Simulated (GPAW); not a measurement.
# CrF2 (P-3m1) in GPAW: a series of runs, part 3 of 3

GPAW 26.7.0. Earlier steps stand in the parts before.

## (4) Band structure, revPBE, collinear spin, ferromagnetic start

File run.py:

```python
from ase.dft.bandgap import bandgap
from ase.io import read, write
from ase.units import Bohr, GPa
from gpaw import GPAW, PW
from gpaw.elf import elf_from_dft_calculation

atoms = read('POSCAR')
atoms.set_initial_magnetic_moments([3.0, 0.0, 0.0])

calc = GPAW(mode=PW(800),
            xc='revPBE',
            kpts={'size': (7, 7, 5), 'gamma': True},
            occupations={'name': 'fermi-dirac', 'width': 0.05},
            nbands=21,
            convergence={'density': 1e-05, 'energy': 1e-05},
            maxiter=150,
            txt='gpaw.txt')
atoms.calc = calc
energy = atoms.get_potential_energy()
forces = atoms.get_forces()
stress = atoms.get_stress()
calc.write('gs.gpw')
write('result.traj', atoms)
print(f'Energy: {energy:.6f} eV')
print('Forces (eV/A):')
print(forces.round(4))
print('Stress (GPa):', (stress / GPa).round(3))
print('Moments:', calc.get_magnetic_moments().round(3))
print('Fermi level:', round(calc.get_fermi_level(), 4), 'eV')
print(f'Gap: {bandgap(calc)[0]:.4f} eV, direct: {bandgap(calc, direct=True)[0]:.4f} eV')

# fields on the real-space grid
write('density.cube', atoms, data=calc.get_pseudo_density() * Bohr**3)
write('potential.cube', atoms, data=calc.get_electrostatic_potential())
write('spin.cube', atoms, data=(calc.get_pseudo_density(spin=0) - calc.get_pseudo_density(spin=1)) * Bohr**3)
write('elf.cube', atoms, data=elf_from_dft_calculation(calc).data)

path = atoms.cell.bandpath('GMKGALHA,LM,KH', npoints=80, eps=1e-4)
bs_calc = calc.fixed_density(kpts=path, symmetry='off', nbands=32,
                             convergence={'bands': 'CBM+6.0', 'eigenstates': 1e-6}, txt='bands.txt')
bs = bs_calc.band_structure()
bs.write('bs.json')
print(f'Gap on the path: {bandgap(bs_calc)[0]:.4f} eV')
```

File POSCAR:

```
CrF2
1.0
    3.0364826424      0.0000000000      0.0000000000
   -1.5182413212      2.6296711065      0.0000000000
    0.0000000000      0.0000000000      4.8984767100
Cr F
1 2
Direct
    0.0000000000      0.0000000000      0.0000000000
    0.3333333333      0.6666666667      0.2520000000
    0.6666666667      0.3333333333      0.7480000000
```

Potentials or basis: the program's PAW data sets (release 1.2.1) made for this functional, pw.

On the command line:

```bash
$ OMP_NUM_THREADS=1 python run.py
```

gpaw.txt:

```text
__  _  _
 | _ |_)|_||  |
 |__||  | ||/\| - 26.7.0

Input parameters:
  mode=PW(ecut=800.0),
  convergence={'density': 1e-05, 'energy': 1e-05},
  kpts=MonkhorstPack(size=(7, 7, 5), gamma=True),
  maxiter=150,
  nbands=21,
  occupations=Occupations(name='fermi-dirac', width=0.05),
  xc=XC(name='revPBE')

Diagonalizing LCAO Hamiltonian
Converting LCAO to pw mode

            F

         F

       Cr

Atoms  # Å, Bohr magnetons
|   | symbol |         x |        y |        z |    initial magnetic moments |
|---|--------|-----------|----------|----------|-----------------------------|
| 0 |     Cr |  0.000000 | 0.000000 | 0.000000 | ( 0.0000,  0.0000,  3.0000) |
| 1 |      F | -0.000000 | 1.753114 | 1.234416 | ( 0.0000,  0.0000,  0.0000) |
| 2 |      F |  1.518241 | 0.876557 | 3.664061 | ( 0.0000,  0.0000,  0.0000) |

Unit cell  # Å
| periodic |         x |        y |        z |  lengths |     angles |
|----------|-----------|----------|----------|----------|------------|
|      yes |  3.036483 | 0.000000 | 0.000000 | 3.036483 |  90.000000 |
|      yes | -1.518241 | 2.629671 | 0.000000 | 3.036483 |  90.000000 |
|      yes |  0.000000 | 0.000000 | 4.898477 | 4.898477 | 120.000000 |

Number of symmetries: 12
Symmetry operations  # r_c * U_cc + t_c -> r_c
|    | kind |            matrix            |
|----|------|------------------------------|
|  0 |  σ   |  1, 1, 0,  0,-1, 0,  0, 0, 1 |
|  1 |  S6  |  1, 1, 0, -1, 0, 0,  0, 0,-1 |
|  2 |  E   |  1, 0, 0,  0, 1, 0,  0, 0, 1 |
|  3 |  C2  |  1, 0, 0, -1,-1, 0,  0, 0,-1 |
|  4 |  C2  |  0, 1, 0,  1, 0, 0,  0, 0,-1 |
|  5 |  C3  |  0, 1, 0, -1,-1, 0,  0, 0, 1 |
|  6 |  S6  |  0,-1, 0,  1, 1, 0,  0, 0,-1 |
|  7 |  σ   |  0,-1, 0, -1, 0, 0,  0, 0, 1 |
|  8 |  σ   | -1, 0, 0,  1, 1, 0,  0, 0, 1 |
|  9 |  i   | -1, 0, 0,  0,-1, 0,  0, 0,-1 |
| 10 |  C3  | -1,-1, 0,  1, 0, 0,  0, 0, 1 |
| 11 |  C2  | -1,-1, 0,  0, 1, 0,  0, 0,-1 |

BZ-sampling:
  Number of BZ points: 245
  Number of IBZ points: 32

  Monkhorst-Pack size: [7, 7, 5]
  Monkhorst-Pack shift: [0, 0, 0]

K-points  # in reciprocal-cell coordinates
|     |                                coordinates |     weight |
|-----|--------------------------------------------|------------|
|   0 | (  0.00000000,   0.00000000,   0.00000000) | 0.00408163 |
|   1 | (  0.00000000,   0.00000000,   0.20000000) | 0.00816327 |
|   2 | (  0.00000000,   0.00000000,   0.40000000) | 0.00816327 |
|   3 | (  0.14285714,   0.00000000,  -0.40000000) | 0.02448980 |
|   4 | (  0.14285714,   0.00000000,  -0.20000000) | 0.02448980 |
|   5 | (  0.14285714,   0.00000000,   0.00000000) | 0.02448980 |
|   6 | (  0.14285714,   0.00000000,   0.20000000) | 0.02448980 |
|   7 | (  0.14285714,   0.00000000,   0.40000000) | 0.02448980 |
|   8 | (  0.28571429,  -0.14285714,   0.00000000) | 0.02448980 |
|   9 | (  0.28571429,  -0.14285714,   0.20000000) | 0.04897959 |
| ... |                                            |            |
|  31 | (  0.42857143,   0.42857143,   0.40000000) | 0.04897959 |

Plane wave coefficients: 2023
Cutoff: 800.0 eV

Spin-components: 2 (collinear spins)
Bands:           21
Projectors:      16
Spin-degeneracy: 1
Datatype:        complex128

Parallelization:
  kpt:    1
  domain: 1
  band:   1

Density:
  Valence electrons: 20.0
  Components: 2
  Grid points: [20 20 32]
  Charge: 0.0  # |e|

Potential:
  Grid points: [20 20 32]

species:
  Cr:
    name:    Chromium
    Z:       24.0
    valence: 6
    core:    18
    charge:  0.0  # [|e|]
    compensation charges:
      type: gauss
      rc: 0.35  # [Å]
      lmax: 2
    cutoffs:
      filter: 2.14  # [Å]
      core: 3.04  # [Å]
    projectors
    | kind |    occ | energy [eV] | rcut [Å] |
    |------|--------|-------------|----------|
    |   4s |  1.000 |      -3.933 |    1.164 |
    |   4p |  0.000 |      -0.966 |    1.217 |
    |   3d |  5.000 |      -2.850 |    1.111 |
    |    s |        |      23.278 |    1.164 |
    |    p |        |      26.245 |    1.217 |
    |    d |        |      24.362 |    1.111 |

    Using partial waves for Cr as LCAO basis

  F:
    name:    Fluorine
    Z:       9.0
    valence: 7
    core:    2
    charge:  0.0  # [|e|]
    compensation charges:
      type: gauss
      rc: 0.20  # [Å]
      lmax: 2
    cutoffs:
      filter: 1.14  # [Å]
      core: 0.74  # [Å]
    projectors
    | kind |    occ | energy [eV] | rcut [Å] |
    |------|--------|-------------|----------|
    |   2s |  2.000 |     -29.933 |    0.635 |
    |   2p |  5.000 |     -11.043 |    0.635 |
    |    s |        |      -2.721 |    0.635 |
    |    p |        |      16.168 |    0.635 |
    |    d |        |       0.000 |    0.635 |

    Using partial waves for F as LCAO basis

Reference energy: -34017.653682  # eV

eigensolver:
  PPCG
  Converge bands: occupied
  niter=2

density mixing:
  MSR1-Mixer
  Pratt-step length: 0.05
  Maximum mixing coefficient: 0.75
  Old densities: 10
  SVD Regularization: 0.005
  Good broyden scale: 1.0
  Trust region scale: 1.0
  Backstep threshold: 4.0
  History deletion threshold: 6.0
  Fourier metric: weight=20.0, sigma=0.015

occupation numbers:
  Fermi-Dirac:
    width: 0.0500  # eV

poisson solver:
  ecut: 6400.0  # eV

xc functional:
  name: revPBE with 2 nearest neighbor stencil

convergence criteria:
- Maximum integral of absolute [dens]ity change: 1e-05 electrons / valence electron
- Maximum [total energy] change in last 3 cyles: 1e-05 eV / valence electron
- Maximum integral of absolute [eigenst]ate change: 4e-08 eV^2 / valence electron
maximum number of iterations: 150

SCF iterations
|iter     | |      energy | eigst |  dens |  magmom |
|---------|-|-------------|-------|-------|---------|
|iter:   1| |  -17.814722 | -0.02 |       |  +2.9816|
|iter:   2| |  -17.758071 | -1.88 | -0.74 |  +3.0306|
|iter:   3| |  -18.031291 | -1.03 | -0.77 |  +3.8069|
|iter:   4| |  -18.042364 | -1.13 | -1.32 |  +3.9383|
|iter:   5| |  -17.970803 | -1.81 | -1.48 |  +3.9687|
|iter:   6| |  -17.974768 | -3.53 | -1.98 |  +4.0126|
|iter:   7| |  -17.974806 | -5.09 | -2.79 |  +4.0050|
|iter:   8| |  -17.974839c| -5.45 | -3.11 |  +4.0000|
|iter:   9| |  -17.974840c| -6.44 | -3.85 |  +3.9998|
|iter:  10| |  -17.974840c| -7.70c| -4.41 |  +4.0000|
|iter:  11| |  -17.974840c| -8.17c| -5.05c|  +4.0000|

Converged in 11 steps
Energy contributions relative to reference atoms: (reference = -34017.653682)

Energy contributions:
  Kinetic:          17.788130
  Coulomb:         -19.482066
  Zero:              0.264659
  External:          0.000000
  Xc:              -16.524080
  Entropy:          -0.042965
  Spinorbit:         0.000000
  ----------------------------
  Free energy:     -17.996322
  Extrapolated:    -17.974840

dipole moment: (-3.589577, -6.217330, -11.581467)  # |e|*Ang

Total magnetic moment: (0.000000, 0.000000, 4.000004)

Local magnetic moments
|        x |        y |        z |
|----------|----------|----------|
| 0.000000 | 0.000000 | 3.502301 |  # Cr   0
| 0.000000 | 0.000000 | 0.042874 |  # F    1
| 0.000000 | 0.000000 | 0.042874 |  # F    2

Fermi level: 4.727
Eigenvalues  # (at kpt = [0.000, 0.000, 0.000])
| band index |      eig [eV] | occ [0-1] |      eig [eV] | occ [0-1] |
|------------|---------------|-----------|---------------|-----------|
|          0 |       -20.584 |     1.000 |       -20.467 |     1.000 |
|        ... |               |           |               |           |
|          3 |        -1.895 |     1.000 |        -1.476 |     1.000 |
|          4 |        -1.895 |     1.000 |        -1.476 |     1.000 |
|          5 |        -0.779 |     1.000 |        -0.708 |     1.000 |
|          6 |        -0.779 |     1.000 |        -0.708 |     1.000 |
|          7 |        -0.677 |     1.000 |        -0.559 |     1.000 |
|          8 |         2.859 |     1.000 |         6.279 |     0.000 |
|          9 |         2.860 |     1.000 |         6.689 |     0.000 |
|         10 |         3.000 |     1.000 |         6.689 |     0.000 |
|         11 |         4.637 |     0.858 |         7.134 |     0.000 |
|         12 |         4.637 |     0.858 |         7.449 |     0.000 |
|         13 |         5.675 |     0.000 |         7.449 |     0.000 |
|         14 |        11.084 |     0.000 |        12.170 |     0.000 |
|         15 |        14.674 |     0.000 |        15.445 |     0.000 |
|         16 |        14.676 |     0.000 |        17.148 |     0.000 |
|         17 |        14.707 |     0.000 |        17.149 |     0.000 |
|        ... |               |           |               |           |
|         20 |        21.418 |     0.000 |        22.702 |     0.000 |

No gap
No difference between direct/indirect transitions

Forces  # eV/Ang
|        x |       y |        z |
|----------|---------|----------|
|  0.00000 | 0.00000 |  0.00000 |  # Cr   0
| -0.00000 | 0.00000 | -0.88265 |  # F    1
|  0.00000 | 0.00000 |  0.88265 |  # F    2

Stress tensor  # eV/Ang^3
|         x |         y |        z |
|-----------|-----------|----------|
| -0.052447 |  0.000000 | 0.000000 |
|  0.000000 | -0.052447 | 0.000000 |
|  0.000000 |  0.000000 | 0.041977 |

# Writing to gs.gpw (mode='')
```

Run time: 56 s. Hardware: 1 thread of Intel Xeon 6975P-C (Granite Rapids), shared host; peak memory 0.44 GiB.

Results:

```
Free energy             : -17.9963 eV
Pressure                : 3.4 GPa
Largest force           : 0.883 eV/Å
Band gap along the path : none (metal or under the smearing width)
Net moment              : 4.00 μB per cell
Site moments            : Cr +3.50; F +0.04 μB
```

Forces in eV/Å, atoms in the order of the input:
```
Cr   0.000  0.000  0.000
F    0.000  0.000 -0.883
F    0.000  0.000  0.883
```

Stress tensor (GPa, compression positive):
```
 8.40  0.00  0.00
 0.00  8.40  0.00
 0.00  0.00 -6.73
```

Levels at the corners of the path, in eV from the Fermi level:
Spin up:
| point | band 10 | band 11 | band 12 | band 13 | band 14 | band 15 |
| --- | --- | --- | --- | --- | --- | --- |
| Γ | -1.87 | -1.73 | -0.09 | -0.09 | 0.95 | 6.36 |
| M | -1.09 | -1.07 | -0.01 | 0.20 | 5.47 | 7.51 |
| K | -1.50 | -1.45 | 0.02 | 0.02 | 7.83 | 7.83 |
| Γ | -1.87 | -1.73 | -0.09 | -0.09 | 0.95 | 6.36 |
| A | -1.87 | -1.67 | -0.05 | -0.05 | 2.15 | 4.73 |
| L | -1.09 | -1.07 | -0.04 | 0.16 | 5.63 | 7.56 |
| H | -1.52 | -1.43 | 0.12 | 0.12 | 7.96 | 7.96 |
| A | -1.87 | -1.67 | -0.05 | -0.05 | 2.15 | 4.73 |
| L | -1.09 | -1.07 | -0.04 | 0.16 | 5.63 | 7.56 |
| M | -1.09 | -1.07 | -0.01 | 0.20 | 5.47 | 7.51 |
| K | -1.50 | -1.45 | 0.02 | 0.02 | 7.83 | 7.83 |
| H | -1.52 | -1.43 | 0.12 | 0.12 | 7.96 | 7.96 |
Spin down:
| point | band 5 | band 6 | band 7 | band 8 | band 9 | band 10 | band 11 | band 12 |
| --- | --- | --- | --- | --- | --- | --- | --- | --- |
| Γ | -6.20 | -5.44 | -5.44 | -5.29 | 1.55 | 1.96 | 1.96 | 2.41 |
| M | -6.27 | -6.21 | -6.13 | -6.01 | 0.96 | 2.80 | 2.87 | 3.00 |
| K | -6.88 | -6.22 | -6.22 | -6.14 | 2.09 | 2.09 | 2.47 | 2.92 |
| Γ | -6.20 | -5.44 | -5.44 | -5.29 | 1.55 | 1.96 | 1.96 | 2.41 |
| A | -6.14 | -6.14 | -5.51 | -5.51 | 1.78 | 1.95 | 1.95 | 2.76 |
| L | -6.28 | -6.17 | -5.86 | -5.77 | 1.01 | 2.77 | 2.89 | 3.00 |
| H | -6.74 | -6.43 | -6.01 | -6.01 | 2.10 | 2.10 | 2.55 | 2.99 |
| A | -6.14 | -6.14 | -5.51 | -5.51 | 1.78 | 1.95 | 1.95 | 2.76 |
| L | -6.28 | -6.17 | -5.86 | -5.77 | 1.01 | 2.77 | 2.89 | 3.00 |
| M | -6.27 | -6.21 | -6.13 | -6.01 | 0.96 | 2.80 | 2.87 | 3.00 |
| K | -6.88 | -6.22 | -6.22 | -6.14 | 2.09 | 2.09 | 2.47 | 2.92 |
| H | -6.74 | -6.43 | -6.01 | -6.01 | 2.10 | 2.10 | 2.55 | 2.99 |

Caveat: a cell with one magnetic atom can't hold antiferromagnetic order, which such compounds often take; semilocal functionals often make such compounds metallic where correlation or magnetic order opens a gap, which also shifts bond lengths.

## (5) The runs side by side

| level | potentials or basis | pressure (GPa) | moment (μB) | largest force (eV/Å) |
| --- | --- | --- | --- | --- |
| PBEsol | PAW data sets generated in the run's folder for this functional, pw | -4.1 | 4.00 | 1.24 |
| RPBE | the program's PAW data sets (release 1.2.1) made for this functional, pw | 4.3 | 4.00 | 0.83 |
| revPBE | the program's PAW data sets (release 1.2.1) made for this functional, pw | 3.4 | 4.00 | 0.88 |

Alike in all rows: task band structure; spin collinear, ferromagnetic start; cell as given; k mesh 7 × 7 × 5; cutoff (eV) 800; smearing fermi-dirac 0.05 eV.

Caveats: a cell with one magnetic atom can't hold antiferromagnetic order, which such compounds often take; semilocal functionals often make such compounds metallic where correlation or magnetic order opens a gap, which also shifts bond lengths; forces of over 1 eV/Å show positions far from the minimum, so gaps and moduli don't describe the material at rest (some runs).

Absolute energies hang on the potentials; compare differences alone.
